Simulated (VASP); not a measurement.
# AlN, self-consistent run: which settings are enough?

AlN, P1 (no. 1), 2 atoms in the cell. PBE; PAW potentials Al, N (PBE set). VASP 6.6.1. The atoms are moved at random off their ideal places.

Wanted: energy within 1 meV/atom; forces within 0.005 eV/Å; pressure within 0.1 GPa.

POSCAR:
```
AlN
1.0
    0.0000000000      2.1839935596      2.1839935596
    2.1839935596      0.0000000000      2.1839935596
    2.1839935596      2.1839935596      0.0000000000
Al N
1 1
Direct
    0.0012090000      0.0010020000      0.0042010000
    0.2518540000      0.2399270000      0.2615200000
```

## One numerical tag moved

| One numerical tag moved | Energy less reference (meV/atom) | Forces, largest deviation (eV/Å) | Pressure (GPa) | SCF iterations |
|---|---|---|---|---|
| default | 0.0 | 0.0000 | 4.71 | 13 |
| EBREAK = 1e-10 | 0.0 | 0.0000 | 4.71 | 13 |
| LMAXPAW = 0 | 0.0 | 0.0007 | 4.71 | 13 |
| DEPER = 0.6 | 0.0 | 0.0000 | 4.71 | 13 |
| NDAV = 8 | 0.0 | 0.0000 | 4.71 | 13 |
| NBLK = 64 | 0.0 | 0.0000 | 4.71 | 13 |
| LDIAG = F | 0.0 | 0.0000 | 4.71 | 13 |
| EBREAK = 0.0001 | 0.0 | 0.0000 | 4.71 | 13 |
| RANDOM_GENERATOR = pcg_32 | 0.0 | 0.0000 | 4.71 | 13 |

Chosen: default.

## The input

INCAR:
```
SYSTEM = AlN
  PREC = Accurate
  ENCUT = 520
  EDIFF = 1E-7
  ISMEAR = 0
  SIGMA = 0.02
  LREAL = .False.
  LASPH = .True.
  ALGO = Normal
  NELM = 100
  ISIF = 2
  LWAVE = .False.
  LCHARG = .False.
```

KPOINTS:
```
k-points
0
Gamma
  9 9 9
```

Commands:
```
cat potpaw_PBE.64/Al/POTCAR potpaw_PBE.64/N/POTCAR > POTCAR
mpirun -np 1 vasp_std > vasp.out
```

The chosen input took VASP 6.6.1 31 s on 1 core (Intel Xeon Platinum 8259CL @ 2.50GHz (Skylake/Cascade Lake)), a shared host.

## An input that fails: LMAXPAW = -1 without LASPH

It runs to its end, but against the unchanged starting input it is off by 12.2 meV/atom in the energy, 0.0027 eV/Å in the forces, 0.76 GPa in the pressure.

Changes against the starting input:
```
- LASPH = True
+ LASPH = False
+ LMAXPAW = -1
```
